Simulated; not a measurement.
Input and command of a plane-wave DFT calculation:

```yaml
crystal:
  lattice:
    - [6.91548, 0.071705, 0.048968]
    - [0.071705, 6.873975, -0.079304]
    - [0.048968, -0.079304, 6.776448]
  atoms:
    - { symbol: Ga, position: [0.7364138286, 0.9042140736, 0.6056514677] }
    - { symbol: Ga, position: [0.0766350467, 0.0455294911, 0.7737593318] }
    - { symbol: Ga, position: [0.2564853102, 0.256803125, 0.6062518858] }
    - { symbol: Ga, position: [0.5210985021, 0.5453782991, 0.6578071774] }
    - { symbol: Ga, position: [0.1805603627, 0.8806774829, 0.4570888293] }
    - { symbol: Ga, position: [0.5132568229, 0.7153117282, 0.0883519399] }
    - { symbol: Ga, position: [0.8974146452, 0.9090694344, 0.2335380132] }
    - { symbol: Ga, position: [0.8480382215, 0.6753610333, 0.9136111497] }
    - { symbol: Ga, position: [0.7232500933, 0.368644931, 0.0788179015] }
    - { symbol: Ga, position: [0.3967631611, 0.0769591876, 0.0934802978] }
    - { symbol: Ga, position: [0.8783748295, 0.282801969, 0.45468179] }
    - { symbol: Ga, position: [0.1352072515, 0.3103229155, 0.1671747056] }
    - { symbol: Ni, position: [0.9857489825, 0.39184052, 0.8378434565] }
    - { symbol: Ni, position: [0.3894387912, 0.9774160019, 0.7587971802] }
    - { symbol: Ni, position: [0.3999080366, 0.391331265, 0.9622177231] }
    - { symbol: Ni, position: [0.1134800531, 0.5501122023, 0.4868979783] }
    - { symbol: Ni, position: [0.710964025, 0.0167951416, 0.0035062844] }
    - { symbol: Ni, position: [0.2194315267, 0.6917115874, 0.8388264706] }
    - { symbol: Ni, position: [0.5766262883, 0.1156604906, 0.3897450582] }
    - { symbol: Ni, position: [0.4028413844, 0.4641380638, 0.3169048844] }
    - { symbol: Ni, position: [0.489336293, 0.7884607723, 0.4484897802] }
    - { symbol: Ni, position: [0.7541409769, 0.5912982776, 0.3631241998] }
    - { symbol: Ni, position: [0.6782349311, 0.2331305505, 0.7348961602] }
    - { symbol: Ni, position: [0.1096548381, 0.6529815804, 0.1329065045] }
  symmetry: { detect: false }
basis:
  ecutwfc: 420
  xc_grid: 1
kpoints:
  mp_grid: { grid: [1, 1, 1], shift: [0.25, 0.25, 0.25] }
hamiltonian:
  xc: pbe
scf:
  occupations: { method: fermi_dirac, width: 0.0681 }
  lower_state_search: "off"
  convergence: { dr2_threshold: 1.0e-05 }
output:
  forces: true
  stress: true
md:
  timestep: 3.0
  n_steps: 53
  ensemble: nvt_langevin
  friction: 0.03
  temperature: 790.0
  initial_velocities: maxwell_boltzmann
  seed: 51915
```

```bash
dft run input.yaml --threads 2 --pin off --max-ram 5120MiB --backend cpu --events-out ev --progress --plain --runs-dir out
```

Processor: Arm Neoverse V2, 2 threads, on a host shared with other jobs.

Question: Estimate time, memory and problem size.

Answer: About 3.9 min on 2 threads of Arm Neoverse V2, with other jobs on the host, peak memory 0.71 GiB. It solves 224 bands at 1 k points (the mesh reduced by the symmetry that the task leaves, which can be less than the crystal's) with about 6309 plane waves, in 274 SCF iterations.
